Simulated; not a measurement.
# Two self-consistent states of GdNi3

Aim: solve GdNi3 (a known structure type filled with other elements, at an estimated volume) from each of its saved states, at one geometry and mesh, and see which is lowest and how they differ.

Computed, not measured: unnamed code, DFT, PBE, plane waves, PAW.

**1. Geometry**

Symmetry: Fm-3m, No. 225, cubic system. The conventional cell has a = 6.691 Å, b = 6.691 Å, c = 6.691 Å, α = 90.00°, β = 90.00°, γ = 90.00°. Gd (site symmetry m-3m) has 8 Ni at 2.90 Å as nearest neighbours. Around Ni (site symmetry m-3m) lie 8 Ni at 2.90 Å. Ni (site symmetry -43m) has 4 Gd at 2.90 Å and 4 Ni at 2.90 Å as nearest neighbours.

Its coordinates follow in the input file.

The states: A, Gd1 up (collinear spin); B, no atom with a moment over 0.3 μB (no spin polarisation). Each run reads its own saved solution as saved_state.

**2. Run from state A**

input.yaml reads:

```yaml
crystal:
  lattice:
    - [0.0, 3.34572134, 3.34572134]
    - [3.34572134, 0.0, 3.34572134]
    - [3.34572134, 3.34572134, 0.0]
  atoms:
    - { symbol: Gd, position: [0.0, 0.0, 0.0] }
    - { symbol: Ni, position: [0.5, 0.5, 0.5] }
    - { symbol: Ni, position: [0.25, 0.25, 0.25] }
    - { symbol: Ni, position: [0.75, 0.75, 0.75] }
kpoints:
  mp_grid: { grid: [6, 6, 6], shift: [0, 0, 0] }
  band_path:
    path:
      - [0.0, 0.0, 0.0]
      - [0.5, 0.0, 0.5]
      - [0.625, 0.25, 0.625]
      - [0.375, 0.375, 0.75]
      - [0.0, 0.0, 0.0]
      - [0.5, 0.5, 0.5]
      - [0.5, 0.25, 0.75]
      - [0.5, 0.0, 0.5]
    npoints: 20
magnetization:
  spin_polarized: true
scf:
  occupations: { method: fermi_dirac }
  lower_state_search: "off"
  max_iter: 200
hamiltonian:
  pseudopotentials: { kind: paw }
  xc: pbe
basis:
  ecutwfc: 420
  fft_grid_basis: typed
output:
  forces: true
  stress: true
  eigenvalues: true
  bader: true
  populations: true
  elf: true
  write_potential: true
  volumetric_format: npy
  dos:
    e_range: [-12, 8]
    de: 0.05
    projected: { site_lists: { Gd: [Gd], Ni: [Ni] } }
checkpoint:
  read: saved_state
```

On the command line:

```sh
> dft run input.yaml --threads 1 --pin off --max-ram 2560MiB --backend cpu --events-out ev --progress --plain --runs-dir out
```

**4. Run from state B**

Edit input.yaml of step 2 so:

```diff
@@ -12,15 +12,4 @@
   mp_grid: { grid: [6, 6, 6], shift: [0, 0, 0] }
-  band_path:
-    path:
-      - [0.0, 0.0, 0.0]
-      - [0.5, 0.0, 0.5]
-      - [0.625, 0.25, 0.625]
-      - [0.375, 0.375, 0.75]
-      - [0.0, 0.0, 0.0]
-      - [0.5, 0.5, 0.5]
-      - [0.5, 0.25, 0.75]
-      - [0.5, 0.0, 0.5]
-    npoints: 20
 magnetization:
-  spin_polarized: true
+  spin_polarized: false
 scf:
```

(Steps that only read results are left out.)

What does the calculation give? Wanted: for each run, free energy; largest site moment; size of the net moment; gap; pressure; largest force.

The runs gave:

```csv
state,free energy (meV/atom),largest site moment (μB),size of the net moment (μB/cell),gap (eV),pressure (GPa),largest force (eV/Å),SCF cycles
A,0.0,6.94,7.21,metal,-15.4,0.00,18
B,1810.2,–,–,metal,-15.9,0.00,9
```

What this shows: State A lies lowest, 1810.2 meV per atom under state B. At the same volume their pressures differ by 0.6 GPa. Not all runs allow spin: where it is off, the gap in energy is mostly the cost of forbidding moments, not two ends of one search.

Limits of this run: an open f shell without a U or exact exchange, whose levels then sit too near the Fermi level; open f shell without moments.

Of two timed runs behind this (inputs of 4 atoms), the shorter needed 17 s of wall time and the longer 44 s, on one thread of Arm Neoverse V2. The hosts were shared, so the times are rough. The program was a development build.
